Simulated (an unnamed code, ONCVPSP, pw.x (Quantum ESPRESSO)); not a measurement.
## Equation-of-state test of one ONCV potential (silicon (Si))

Si, optimised norm-conserving Vanderbilt (ONCV), made with ONCVPSP 4.0.1.1 (patched build) (PBE, scalar-relativistic). Core [Ne], reference 3s1.5 3p2.5. Waves: 3s: rc 1.90 bohr, ncon 3, nbas 6, qcut 3.6 1/bohr, local; 3p: rc 2.25 bohr, ncon 4, nbas 8, qcut 3.7 1/bohr, 2 projectors, debl 1.9 Ha. Local part: the s channel. Core correction: Teter function, fcfact 3, rcfact 1.65.

Atomic tests: cutoffs needed: 6.5 Ha and 23 Ha (the cutoffs (Ha) at which the residual kinetic energy of the hardest occupied pseudo-wave falls to 1 and 0.1 mHa per electron); ghost test: no bound ghost flagged; no localised positive-energy state flagged; largest excitation error: -17 meV (all-electron minus pseudo) for 3s0 3p4, out of 4 test configurations.

Crystal test: diamond Si in pw.x 7.5, no spin, 8³ k-points, Fermi–Dirac smearing 0.01 Ry, cutoffs 55/220 Ry. The reference is all-electron LAPW (unnamed code) with the same functional, mesh and smearing; V0 and B0 come from Birch–Murnaghan fits to the pressures at five volumes. Errors are pseudo minus all-electron; Δ is the rms difference of the E(V) curves that follow from these fits, minima aligned, over ±6 % about the mean V0. Mesh and smearing are coarse, so the numbers serve the comparison and aren't converged zero-temperature values; the lattice is a test structure that the element need not adopt.

```
V (Å³/atom)  P all-electron (GPa)  P pseudo (GPa)
     19.440                  5.01            9.25
     19.951                  2.31            6.19
     20.463                 -0.05            3.50
     20.975                 -2.12            1.15
     21.486                 -3.93           -0.92
```

All-electron: a0 = 5.469 Å (V0 = 20.45 Å³/atom), B0 = 88.5 GPa.

Pseudopotential: mean pressure error (GPa): +3.59; a0 (Å): 5.540; a0 error (%): +1.29; B0 error (%): -3.4; Δ (meV/atom): 15.2. This is a poor potential for the solid.

Q: At the middle volume, how do free energy and pressure move when the wave cutoff is lowered (ecutrho kept at four times it)?

A:

| cutoff (Ry) | shift of F (meV/atom) | shift of P (GPa) |
| --- | --- | --- |
| 25 | +12.4 | -0.10 |
| 33 | +9.8 | +0.03 |
| 44 | +3.7 | -0.13 |

The run at the middle volume (29 k-points, 7 iterations) took about 13 s on one core of a shared host (Neoverse-N1, 64 threads, 124 GiB, load 57).
